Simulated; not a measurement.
input.yaml

```yaml
crystal:
  lattice:
    - [3.787165242, 0.0, 0.0]
    - [-1.893582621, 3.2797813079, 0.0]
    - [0.0, 0.0, 12.0620946415]
  atoms:
    - { symbol: La, position: [1.0, 0.0, 0.0] }
    - { symbol: La, position: [1.0, 0.0, 0.5] }
    - { symbol: La, position: [0.3333333333, 0.6666666667, 0.75] }
    - { symbol: La, position: [0.6666666667, 0.3333333333, 0.25] }
hamiltonian:
  xc: r2scan
  pseudopotentials:
    kind: paw
    paw:
      La: "pseudopotentials/La.paw"
basis:
  ecutwfc: 800
  fft_grid_basis: typed
kpoints:
  mp_grid: { grid: [10, 10, 3], shift: [0, 0, 0] }
magnetization:
  spin_polarized: false
scf:
  occupations: { method: fermi_dirac, width: 0.1 }
  lower_state_search: "off"
output:
  stress: true
```

and its output:

```
Engine: dft, x86_64-unknown-linux-gnu
Pseudopotentials: kind: paw
Pseudopotential: La, paw, valence charge 11, recommended cutoff 500 eV (meta_gga) 
Functional definition: r2SCAN
  parameter k0 = 0.174
  parameter k1 = 0.065
  parameter a1 = 4.9479
  exchange = r2scan_x(k0 = k0, k1 = k1, a1 = a1)
  correlation = r2scan_c
Crystal: 4 atoms, lattice volume = 149.824 Å³
Basis set: ecut = 800 eV, 7669 PW (Γ), exchange–correlation on 144×144×480 points (64 copies of the dense FFT grid, shifted against one another)
Bands: 27, of which v1, the nominal top of the filled ones, is band 22 counted from 1 (21 counted from 0)
Symmetry: 24 space group operations
Space group: P63/mmc (ITA 194), of the structure as read, at distance tolerance 5.3e-5 Å
k-points: 28 of 300
Non-local potential: La, projectors of the file, l = 0: 3, l = 1: 2, l = 2: 2, l = 3: 3
PAW form: soft (Blöchl's): semilocal exchange-correlation on the pseudo side does not see the compensation charge
PAW frozen core: La, regenerated for the run's functional (the file was generated under x = pbe(κ = 0.804, μ = 0.2195149727645171), c = pbe(β = 0.06672455060314922))
PAW one-centre angular grid: La, 974 points (default); XC on 160 Gauss nodes
Initial density: superposition of atomic densities (neutral atoms: chi_scale 0, normalization atom), corrected by the library's trained network
Initial wavefunctions: pseudopotential atomic-orbital guess
Functional: x = r2scan, c = r2scan; τ floored in thin density (d = 2e-4 eV/Å³)
SCF iter   1: F=-25058.754318 eV  HF=-25058.588608 eV  |F-HF|=1.66e-1  |Δ(HF+E_count)|=         —  Δρ=8.49e-3  dr2=1.12e-1  dr2_τ=9.79e-3  ethr=1.77e-3  ⟨swp⟩=7.7  Hψ=4361  notcnv=0
SCF iter   2: F=-25058.809559 eV  HF=-25058.821167 eV  |F-HF|=1.16e-2  |Δ(HF+E_count)|=   2.33e-1  Δρ=4.30e-3  dr2=2.64e-2  dr2_τ=1.32e-3  ethr=2.55e-4  ⟨swp⟩=3.0  Hψ=1882  notcnv=0
SCF iter   3: F=-25058.818826 eV  HF=-25058.817848 eV  |F-HF|=9.77e-4  |Δ(HF+E_count)|=   3.32e-3  Δρ=7.67e-4  dr2=1.01e-3  dr2_τ=3.77e-5  ethr=5.99e-5  ⟨swp⟩=3.1  Hψ=1566  notcnv=0
SCF iter   4: F=-25058.819094 eV  HF=-25058.819000 eV  |F-HF|=9.36e-5  |Δ(HF+E_count)|=   1.15e-3  Δρ=2.89e-4  dr2=1.39e-4  dr2_τ=1.82e-6  ethr=2.30e-6  ⟨swp⟩=2.1  Hψ=1561  notcnv=0
SCF iter   5: F=-25058.819117 eV  HF=-25058.819109 eV  |F-HF|=7.65e-6  |Δ(HF+E_count)|=   1.09e-4  Δρ=7.67e-5  dr2=1.14e-5  dr2_τ=9.06e-8  ethr=3.17e-7  ⟨swp⟩=2.5  Hψ=1519  notcnv=0
SCF iter   6: F=-25058.819171 eV  HF=-25058.819171 eV  |F-HF|=1.15e-7  |Δ(HF+E_count)|=   6.23e-5  Δρ=1.76e-5  dr2=7.42e-7  dr2_τ=3.01e-8  ethr=2.60e-8  ⟨swp⟩=2.2  Hψ=1385  notcnv=0
SCF iter   7: F=-25058.819172 eV  HF=-25058.819172 eV  |F-HF|=2.02e-8  |Δ(HF+E_count)|=   2.06e-7  Δρ=6.15e-6  dr2=1.15e-7  dr2_τ=4.94e-9  ethr=2.27e-10  ⟨swp⟩=5.3  Hψ=3128  notcnv=0
SCF iter   8: F=-25058.819172 eV  HF=-25058.819172 eV  |F-HF|=2.76e-10  |Δ(HF+E_count)|=   4.05e-8  Δρ=2.13e-6  dr2=1.10e-8  dr2_τ=1.73e-10  ethr=2.27e-10  ⟨swp⟩=4.8  Hψ=2921  notcnv=0
SCF 1 converged in 8 iterations: F = -25058.819172 eV  dr2 = 1.10e-8
SCF converged after 8 iterations
Free energy (F): -25058.819172 eV
Harris-Foulkes:  -25058.819172 eV  (|F-HF|=2.76e-10)
Internal energy: -25058.622805 eV  (E = F + TS)
E sigma→0 (E₀):  -25058.720988 eV
Entropy (-TS):   -0.196367 eV (-49.092 meV/atom)
Fermi energy:    11.025394 eV
--- Per-component energies (eV) ---
  E_band       = -209.497848
  E_kinetic    = 770.437827
  E_local      = -1339.904356  (includes V_loc(G=0)·N_el)
  E_nonlocal   = 371.473613
  E_hartree    = 421.440002
  E_xc         = -527.230429
  E_vxc        = -640.622886  (∫ρ·V_xc dr)
  E_paw        = -21747.295829  (= ΣΔE_a)
  E_vpaw       = -247.091535  (= ΣTr[D̂ρ^β])
  E_aug_tail   = 0.000000  (compensation charges beyond the density's cutoff)
  E_vtau       = 33.330648  (kinetic-family band-sum trace: ∫τ·v_τ [+ j·A + Jᵃ·Aᵃ] dr)
  E_ewald      = -3007.817683
  E_core_change = 0.274050  (= ΣΔE_core)
  E_smearing   = -0.196367  (= −TS)
  E_closure    = 0.000000  (closes the sum)
  Σ components = -25058.819172   (vs F -25058.819172, Δ=0.00e0)
--- Stress (GPa, compression-positive) ---
        0.006649       0.000000       0.000000
        0.000000       0.006649       0.000000
        0.000000       0.000000       0.008621
  P = ⅓ Tr σ = 0.0073 GPa (0.073 kbar)
```

Launched by

```sh
dft run input.yaml --threads 2 --pin off --max-ram 5120MiB --backend cpu --events-out ev --progress --plain --runs-dir out
```

On 2 threads of Intel(R) Xeon(R) Platinum 8488C (Sapphire Rapids) (shared host) this took about 17 s of wall time and 33 s of CPU time, with 1.3 GiB at the peak.
